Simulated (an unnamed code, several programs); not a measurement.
YP built on the zincblende prototype, relaxed with r2SCAN in the unnamed code (plane waves, PAW): space group F-43m (No. 216), cubic; a = 6.290 Å in the conventional setting, 31.10 Å³ an atom. Y is surrounded by 4 P at 2.72 Å; P is surrounded by 4 Y at 2.72 Å. The cell was then scaled with its shape and fractional coordinates held. The cell comes from a prototype generator: it can be a known phase or a hypothetical one. Spin polarisation is off.

```csv
V (Å³/atom),E (meV/atom)
29.238,22.36
31.104,0.00
32.037,5.05
32.970,19.03
```

(1) Pass a cubic E = c₀ + c₁u + c₂u² + c₃u³, with u = V − 31.337 Å³, through these points.

(2) Where is the minimum, and what bulk modulus follows?

(3) Predict the energy and the pressure at the withheld volume, 30.171 Å³.

## Answers

(1) c₀ = 0.35, c₁ = +2.843, c₂ = 5.740, c₃ = -0.2909 (meV and Å³).

(2) dE/du = 0 at u = -0.243, so V₀ = 31.09 Å³. B = V₀ d²E/dV² = 31.09 × (2c₂ + 6c₃u) = 31.09 × 11.905 = 370 meV/Å³, and 1 meV/Å³ is 0.16022 GPa: 59 GPa. A third-order Birch-Murnaghan fit to all five points gives 31.09 Å³ and 59 GPa.

(3) With u = -1.166: E ≈ 5.30 meV and P = −dE/dV ≈ +1.88 GPa. The run gives 5.26 meV and, from its stress, +1.87 GPa.

Timing: 5 of the runs behind this (r2SCAN single point; inputs of 2 atoms) took 1.6 to 1.8 s of wall time each (median 1.8 s), on 2 threads of Arm Neoverse V2. Launch command: `dft run input.yaml --threads 2 --pin off --max-ram 2764MiB --backend cpu --events-out ev --progress --plain --runs-dir out`. The hosts were shared, and the unnamed code was a development build.
